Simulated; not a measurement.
Structure search: one Si candidate

Level of theory: DFT PBE, scalar-relativistic, plane waves, PAW. Cutoff 420 eV, Gaussian smearing, Γ-centred meshes. Cell and atoms relax first on a coarse mesh and then on a finer one. In between, the cell is made exact in the group found at 0.06 Å. In metals the finer mesh still leaves noise of several meV/atom or more. The steps can't lower the symmetry of their start. No spin polarisation.

A trial structure of Si was built thus: 4-, 6-connected net of one element (P6_3/mmc, No. 194). The dimensions are guesses.

```yaml
crystal:
  lattice:
    - [3.39210, 0.00000, 0.00000]
    - [-1.69605, 2.93765, 0.00000]
    - [0.00000, 0.00000, 8.63416]
  atoms:
    - { symbol: Si, position: [0.00000, 0.00000, 0.50000] }
    - { symbol: Si, position: [0.00000, 0.00000, 0.00000] }
    - { symbol: Si, position: [0.66667, 0.33333, 0.37980] }
    - { symbol: Si, position: [0.33333, 0.66667, 0.62020] }
    - { symbol: Si, position: [0.33333, 0.66667, 0.87980] }
    - { symbol: Si, position: [0.66667, 0.33333, 0.12020] }
```

Energies count from the standard state of Si at the same level.

**Question.** Where does the relaxation end?

**Answer.** The symmetry stays P6_3/mmc (No. 194). The volume per atom grows by 30.5 %, from 14.3 to 18.7 Å³. The shortest distance goes from 2.22 Å (Si–Si) to 2.35 Å (Si–Si). The energy falls by about 0.58 eV/atom (the start's value is from the coarse mesh). Conventional cell: a = 3.615 Å, c = 9.922 Å. Around Si on a site of symmetry -3m lie 6 Si at 2.46 Å; Si on a site of symmetry 3m is surrounded by 4 Si at 2.35–2.46 Å.

```xyz
6
Lattice="3.6147 0.0000 0.0000 -1.8074 3.1304 0.0000 0.0000 0.0000 9.9219" Properties=species:S:1:pos:R:3 pbc="T T T"
Si    0.0000    0.0000    4.9610
Si    0.0000    0.0000    0.0000
Si    1.8074    1.0435    3.6546
Si    0.0000    2.0870    6.2673
Si    0.0000    2.0870    8.6156
Si    1.8074    1.0435    1.3063
```

**Question.** Give its energy and gap.

**Answer.**

- Energy over the standard state: +0.41 eV/atom
- Gap on the 12×12×4 mesh of the 6-atom cell: 0 eV (a metal)

So it is a metastable form at best.

The last run used Gaussian smearing of 0.10 eV. A structure relaxed within its symmetry needn't be a true minimum. Another cell of Si relaxed alike, in P6_3/mmc, lies 82 meV/atom lower, so this cell isn't the stable form at this level.

Wall time of the runs with 6 atoms in the input, where recorded: PBE single point, 1.6 s; PBE cell relaxation (3 runs), 13 to 47 s each. They ran on one thread of Arm Neoverse V1 or Arm Neoverse V2. Launch command: `dft run input.yaml --threads 1 --pin off --max-ram 2048MiB --backend cpu --events-out ev --progress --plain --runs-dir out`. This isn't a like-for-like benchmark. The hosts were shared, so the times are rough. The program was a development build.
